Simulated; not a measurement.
Zincblende InP, relaxed with r2SCAN in a PAW code. The symmetry is F-43m (No. 216, cubic); conventional cell a = 5.908 Å, 25.77 Å³ an atom. Around In lie 4 P at 2.56 Å; around P lie 4 In at 2.56 Å.

The axes x, y and z are those of this cell:
```
In P
1.0
     0.00000    2.95379    2.95379
     2.95379    0.00000    2.95379
     2.95379    2.95379    0.00000
In P
1 1
Direct
  0.00000 0.00000 0.00000
  0.25000 0.25000 0.25000
```

Unstrained: PBE gives a direct gap of 0.586 eV at Γ. With r2SCAN the gap is 1.026 eV and direct, at Γ. HSE06 gives a direct gap of 1.357 eV at Γ. Meshes: PBE 8×8×8, r2SCAN 8×8×8, HSE06 6×6×6. Strains are changes of length per length, and xy shears are angles. After each strain the atoms were relaxed again with r2SCAN within the symmetry that the strain leaves, so tilts or polar shifts that break it weren't tested; points keep the names that they have in the unstrained zone. Calculated for a static, non-magnetic cell.

Q: Estimate what xy shear, engineering strain (angle) +0.38 % does to the gap.

A: PBE: the gap goes from 0.586 to 0.573 eV (-0.013 eV); with r2SCAN the top three valence levels at Γ, degenerate before, become 1+1+1 from the top over 26 meV. r2SCAN: the gap goes from 1.026 to 1.013 eV (-0.013 eV). HSE06: the gap goes from 1.357 to 1.344 eV (-0.013 eV). The r2SCAN energy rises by 0.1 meV an atom.

Q: Apply biaxial +2.87 % in x and y, z held. How far does the gap move, against the unstrained cell?

A: PBE: the gap goes from 0.586 to 0.193 eV (-0.393 eV); with r2SCAN the top three valence levels at Γ, degenerate before, become 1+2 from the top over 126 meV. r2SCAN: the gap goes from 1.026 to 0.608 eV (-0.418 eV). HSE06: the gap goes from 1.357 to 0.917 eV (-0.440 eV). The r2SCAN energy rises by 19.0 meV an atom.

Q: One strain changed the r2SCAN stress by xx +3.43, yy +2.05, zz +2.05 GPa (compression positive) and the gap by +0.080 eV (PBE), +0.089 eV (r2SCAN), +0.096 eV (HSE06). Which kind of strain was it, and roughly how large?

A: Uniaxial -3.39 % along x, other directions held. The pattern of the stress gives the kind; the size needs the stiffness, so it is an estimate.

No spin-orbit coupling is included; it can move band edges with weight on the heavy atoms by tenths of an eV.

The meshes of the hybrids are coarse, so their gaps aren't converged to the digits shown.

The splittings at Γ are without spin-orbit coupling, which regroups them where it is of like size or larger.

Wall times with 2 atoms in the input: PBE single point (4 runs), 1.6 to 2.8 s each; r2SCAN single point (4 runs), 3.9 to 5.9 s each; HSE06 single point (4 runs), 41 s to 1.9 min each. They ran on 4 threads of Intel Xeon at 2.5 GHz (Skylake/Cascade Lake), where recorded. Launch command of the longest: `dft run input.yaml --threads 4 --pin off --max-ram 4608MiB --backend cpu --events-out ev --progress --plain --runs-dir out`. Each time covers all that its run computed. Some hosts were shared, and the program was a development build.
